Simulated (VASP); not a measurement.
# MgS, relaxation of the atoms: which settings are enough?

MgS, P1 (no. 1), 8 atoms in the cell. PBE with D3(BJ), relaxation of the atoms; PAW potentials S, Mg (PBE set). VASP 6.6.1.

Wanted: energy within 1 meV/atom; two shortest distances of each atom within 0.01 Å.

POSCAR:
```
MgS
1.0
    5.2033000000      0.0000000000      0.0000000000
    0.0000000000      5.2033000000      0.0000000000
    0.0000000000      0.0000000000      5.2033000000
S Mg
4 4
Direct
    0.5085880000      0.5055300000      0.5011900000
   -0.0133650000      0.0066450000      0.5027340000
   -0.0031630000      0.5023280000      0.0016450000
    0.5079030000     -0.0050310000      0.0040700000
   -0.0058190000     -0.0075790000     -0.0096290000
    0.5119610000      0.4951190000     -0.0071040000
    0.4935760000     -0.0088340000      0.4968990000
    0.0003170000      0.5118210000      0.5101950000
```

The series start from Force threshold EDIFFG (eV/Å): -0.02; Electronic threshold EDIFF (eV): 1e-6; Relaxation method: conjugate gradient, POTIM 0.5; Mixing and least electronic steps: default. Each series keeps the choices made before it, and each single choice may use up half of a tolerance.

## Force threshold EDIFFG (eV/Å)

| Force threshold EDIFFG (eV/Å) | Energy less reference (meV/atom) | Two shortest distances of each atom, largest deviation (Å) | SCF iterations | Time (s) |
|---|---|---|---|---|
| -0.1 | 1.2 | 0.017 | 32 | 7.0 |
| -0.05 | 0.1 | 0.006 | 55 | 12 |
| -0.03 | 0.0 | 0.004 | 63 | 14 |
| -0.02 | 0.0 | 0.003 | 68 | 16 |
| -0.01 | 0.0 | 0.002 | 73 | 17 |
| -0.005 | 0.0 | 0.000 | 80 | 18 |
| -0.002 (reference) | 0.0 | 0.000 | 83 | 18 |

Chosen: -0.03, the loosest value from which every tighter one stays within half of the tolerance.

## Electronic threshold EDIFF (eV)

| Electronic threshold EDIFF (eV) | Energy less reference (meV/atom) | Two shortest distances of each atom, largest deviation (Å) | SCF iterations | Time (s) |
|---|---|---|---|---|
| 0.001 | 0.0 | 0.001 | 46 | 13 |
| 0.0001 | 0.0 | 0.001 | 39 | 9.1 |
| 1e-5 | 0.0 | 0.000 | 51 | 11 |
| 1e-6 | 0.0 | 0.000 | 63 | 14 |
| 1e-7 (reference) | 0.0 | 0.000 | 71 | 14 |

Chosen: 0.001.

The chosen value ran slower here than the next tighter one.

## Relaxation method

| Relaxation method | Energy less reference (meV/atom) | Two shortest distances of each atom, largest deviation (Å) | SCF iterations | Time (s) |
|---|---|---|---|---|
| conjugate gradient, POTIM 0.5 | 0.0 | 0.000 | 46 | 13 |
| conjugate gradient, POTIM 0.2 | 0.0 | 0.001 | 52 | 14 |
| conjugate gradient, POTIM 1.0 | 0.0 | 0.002 | 32 | 8.0 |
| quasi-Newton, POTIM 0.5 | 0.0 | 0.001 | 35 | 9.7 |
| quasi-Newton, POTIM 0.3, 10 steps kept | 0.0 | 0.001 | 32 | 8.3 |
| quasi-Newton, POTIM 0.5, at least 5 electronic steps | 0.1 | 0.002 | 39 | 8.1 |
| damped dynamics, POTIM 0.2, SMASS 0.4 | 0.0 | 0.001 | 42 | 11 |
| damped dynamics, POTIM 0.4, SMASS 0.8 | 0.1 | 0.001 | 30 | 7.8 |
| velocity quench, POTIM 0.1 | 0.0 | 0.003 | 28 | 7.1 |

Chosen: velocity quench, POTIM 0.1, the fastest of those that stay within half of the tolerance.

## Mixing and least electronic steps

| Mixing and least electronic steps | Energy less reference (meV/atom) | Two shortest distances of each atom, largest deviation (Å) | SCF iterations | Time (s) |
|---|---|---|---|---|
| default | 0.0 | 0.000 | 28 | 7.1 |
| MAXMIX 40 | 0.0 | 0.004 | 26 | 6.6 |
| NELMIN 4 | 0.0 | 0.005 | 33 | 7.5 |
| NELMIN 4, MAXMIX 40 | 0.0 | 0.007 | 37 | 8.1 |
| ALGO Fast | 0.0 | 0.001 | 36 | 9.2 |

Chosen: default; no other choice that stays within half of the tolerance saves 30 % of the time.

## All choices together

| Input | Energy less reference (meV/atom) | Two shortest distances of each atom, largest deviation (Å) | Time (s) |
|---|---|---|---|
| program defaults (naive) | 0.0 | 0.003 | 11 |
| chosen settings | 0.1 | 0.001 | 7.1 |
| reference settings throughout | 0.0 | 0.000 | 19 |

The tolerance is met.

## The input

INCAR:
```
ALGO = Normal
EDIFF = 0.001
EDIFFG = -0.03
ENCUT = 300
GGA = PE
IBRION = 3
ISIF = 2
ISMEAR = 0
IVDW = 12
KPAR = 4
LASPH = T
LCHARG = F
LREAL = F
LWAVE = F
NELM = 100
NSW = 150
POTIM = 0.1
PREC = Normal
SIGMA = 0.05
```

KPOINTS:
```
k-points
0
Gamma
  3 3 3
```

Commands:
```
cat potpaw_PBE.64/S/POTCAR potpaw_PBE.64/Mg/POTCAR > POTCAR
mpirun -np 4 vasp_std > vasp.out
```

The naive input happens to agree within the tolerance here, in 11 s.

Limits: the start was distorted on purpose (atoms moved at random), so the space group given is the start's and not the crystal's.

The chosen input took VASP 6.6.1 7.1 s on 4 cores (Intel Xeon 6975P-C (Granite Rapids)), a shared host.

## An input that fails: ionic step far too long

VASP's message: internal error in: us.F  at line: 1398 internal ERROR SETYLM_AUG: 27 -46 40 40 26 1 -47 If you are not a developer, you should not encounter this problem. Please submit a bug report.

Changes against the starting input:
```
- NELM = 100
- IBRION = 2
- NSW = 150
- POTIM = 0.5
+ NELM = 60
+ IBRION = 3
+ NSW = 30
+ POTIM = 5.0
+ SMASS = 0.4
```
